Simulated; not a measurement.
input.yaml

```yaml
crystal:
  lattice:
    - [0.0, 1.9953687523, 1.9953687523]
    - [1.9953687523, 0.0, 1.9953687523]
    - [1.9953687523, 1.9953687523, 0.0]
  atoms:
    - { symbol: Zn, position: [0.0, 0.0, 0.0] }
hamiltonian:
  xc: rpbe
  pseudopotentials:
    kind: paw
    paw:
      Zn: "pseudopotentials/Zn.paw"
basis:
  ecutwfc: 420
  fft_grid_basis: typed
kpoints:
  mp_grid: { grid: [22, 22, 22], shift: [0, 0, 0] }
magnetization:
  spin_polarized: false
scf:
  occupations: { method: fermi_dirac, width: 0.1 }
```

Output

```
Engine: dft, aarch64-unknown-linux-gnu
Pseudopotentials: kind: paw
Pseudopotential: Zn, paw, valence charge 12, recommended cutoff 420 eV (normal) 
Functional definition: RPBE
  parameter kappa = 0.804
  parameter beta = 0.06672455060314922
  exchange = rpbe_x(kappa = kappa, mu = beta*pi^2/3)
  correlation = pbe_c(beta = beta)
Crystal: 1 atoms, lattice volume = 15.889 Å³
Basis set: ecut = 420 eV, 331 PW (Γ)
Bands: 10, of which v1, the nominal top of the filled ones, is band 6 counted from 1 (5 counted from 0)
Symmetry: 48 space group operations
Space group: Fm-3m (ITA 225), of the structure as read, at distance tolerance 2.5e-5 Å
k-points: 328 of 10648
Non-local potential: Zn, projectors of the file, l = 0: 2, l = 1: 2, l = 2: 3, l = 3: 1
PAW form: soft (Blöchl's): semilocal exchange-correlation on the pseudo side does not see the compensation charge
PAW frozen core: Zn, regenerated for the run's functional, and the local potential with it (the file was generated under x = pbe(κ = 0.804, μ = 0.2195149727645171), c = pbe(β = 0.06672455060314922))
PAW one-centre angular grid: Zn, 590 points (default); XC on 64 Gauss nodes
Initial density: superposition of atomic densities (neutral atoms: chi_scale 0, normalization atom), corrected by the library's trained network
Initial wavefunctions: pseudopotential atomic-orbital guess
Functional: x = rpbe, c = pbe(β = 0.06672455060314922)
SCF iter   1: F=—  HF=-3324.424852 eV  |F-HF|=—  |Δ(HF+E_count)|=         —  Δρ=7.33e-3  dr2=4.22e-3  ethr=1.77e-3  ⟨swp⟩=4.8  Hψ=20937  notcnv=0
SCF iter   2: F=—  HF=-3324.424610 eV  |F-HF|=—  |Δ(HF+E_count)|=   2.42e-4  Δρ=4.98e-3  dr2=2.39e-3  ethr=3.52e-5  ⟨swp⟩=2.0  Hψ=8966  notcnv=0
SCF iter   3: F=—  HF=-3324.423351 eV  |F-HF|=—  |Δ(HF+E_count)|=   1.26e-3  Δρ=5.97e-4  dr2=4.93e-5  ethr=1.99e-5  ⟨swp⟩=2.0  Hψ=4944  notcnv=0
SCF iter   4: F=—  HF=-3324.423379 eV  |F-HF|=—  |Δ(HF+E_count)|=   2.82e-5  Δρ=6.42e-4  dr2=3.43e-5  ethr=4.11e-7  ⟨swp⟩=2.0  Hψ=5260  notcnv=0
SCF iter   5: F=—  HF=-3324.423371 eV  |F-HF|=—  |Δ(HF+E_count)|=   8.50e-6  Δρ=3.47e-4  dr2=1.06e-5  ethr=2.86e-7  ⟨swp⟩=1.9  Hψ=4565  notcnv=0
SCF iter   6: F=—  HF=-3324.423367 eV  |F-HF|=—  |Δ(HF+E_count)|=   3.61e-6  Δρ=7.55e-5  dr2=5.09e-7  ethr=8.82e-8  ⟨swp⟩=2.6  Hψ=5454  notcnv=0
SCF iter   7: F=-3324.423367 eV  HF=-3324.423367 eV  |F-HF|=2.05e-9  |Δ(HF+E_count)|=   1.71e-7  Δρ=4.67e-6  dr2=1.92e-9  ethr=8.33e-10  ⟨swp⟩=3.0  Hψ=8182  notcnv=0
SCF 1 converged in 7 iterations: F = -3324.423367 eV  dr2 = 1.92e-9
SCF converged after 7 iterations
Free energy (F): -3324.423367 eV
Harris-Foulkes:  -3324.423367 eV  (|F-HF|=2.05e-9)
Internal energy: -3324.411782 eV  (E = F + TS)
E sigma→0 (E₀):  -3324.417575 eV
Entropy (-TS):   -0.011585 eV (-11.585 meV/atom)
Fermi energy:    10.487498 eV
--- Per-component energies (eV) ---
  E_band       = 44.684845
  E_kinetic    = 130.274098
  E_local      = -1559.807323  (includes V_loc(G=0)·N_el)
  E_nonlocal   = 611.034627
  E_hartree    = 653.510052
  E_xc         = -137.624463
  E_vxc        = -51.519499  (∫ρ·V_xc dr)
  E_paw        = -1830.599278  (= ΣΔE_a)
  E_vpaw       = -392.314579  (= ΣTr[D̂ρ^β])
  E_aug_tail   = -0.000310  (compensation charges beyond the density's cutoff)
  E_ewald      = -1191.125190
  E_core_change = -0.073995  (= ΣΔE_core)
  E_smearing   = -0.011585  (= −TS)
  E_closure    = 0.000000  (closes the sum)
  Σ components = -3324.423367   (vs F -3324.423367, Δ=0.00e0)
```

The run behind this needed 1.7 s of wall time on 2 threads (processor not recorded). The program was a development build.
